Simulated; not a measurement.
The elements of this relaxed trial crystal are hidden behind letters.

```
lattice vectors (Å)
   4.4234    0.0000    0.0000
  -2.2117    3.8308    0.0000
   0.0000    0.0000   10.9019
fractional positions
X 0.6667 0.3333 0.2084
X 0.3333 0.6667 0.7916
Z 0.3333 0.6667 0.5514
Z 0.0000 0.0000 0.8675
Z 0.6667 0.3333 0.4486
Z 0.0000 0.0000 0.1325
```

These are results of an electronic-structure code, DFT PBE, scalar-relativistic, plane waves, PAW, not measurements. Settings of the last relaxation (6-atom cell): 420 eV, 12×12×4 k points, Gaussian smearing of 0.10 eV, no spin polarisation.

```
Space group                                : P-3m1 (No. 164)
Conventional cell                          : a = 4.423 Å, c = 10.902 Å
Volume per atom                            : 30.79 Å³
Density                                    : 4.77 g/cm³
Formation energy                           : +0.14 eV/atom
Gap on the 12×12×4 mesh of the 6-atom cell : 0 eV (the bands overlap slightly)
```

Energies are uncorrected and count from the elements' standard states at the same level.

Problem. X is a p-block element of period 3 and Z is a p-block element of period 5. Which elements are they?

Solution. X = Si, Z = Sn, so the formula is SiSn2. Density times volume gives a mean mass of 4.77 × 30.79/1.6605 = 88.4 u per atom, and this set has 88.5 u. Si is surrounded by 4 Sn at 2.62–2.68 Å; Sn on its first site is surrounded by 1 Si at 2.62 Å and 3 Sn at 2.79 Å; Sn on its second site has 3 Si at 2.68 Å and 1 Sn at 2.89 Å. Other sets within the hints have nearly the same mass, so mass alone doesn't settle it; this one was computed.

The zero gap may come from the functional, which often closes small gaps. A structure relaxed within its symmetry needn't be a true minimum. Another cell of SiSn2 relaxed alike, in P-3m1, lies 27 meV/atom lower, so this cell isn't the stable form at this level.

Wall times with 6 atoms in the input, where recorded: PBE single point, 4.7 s; PBE cell relaxation (3 runs), 34 s to 2.4 min each. They ran on one thread of Intel Xeon at 2.7 GHz. Launch command: `dft run input.yaml --threads 1 --pin off --max-ram 2560MiB --backend cpu --events-out ev --progress --plain --runs-dir out`. The times give a sense of scale, and aren't a controlled comparison. The hosts were shared with other jobs. The program was a development build.
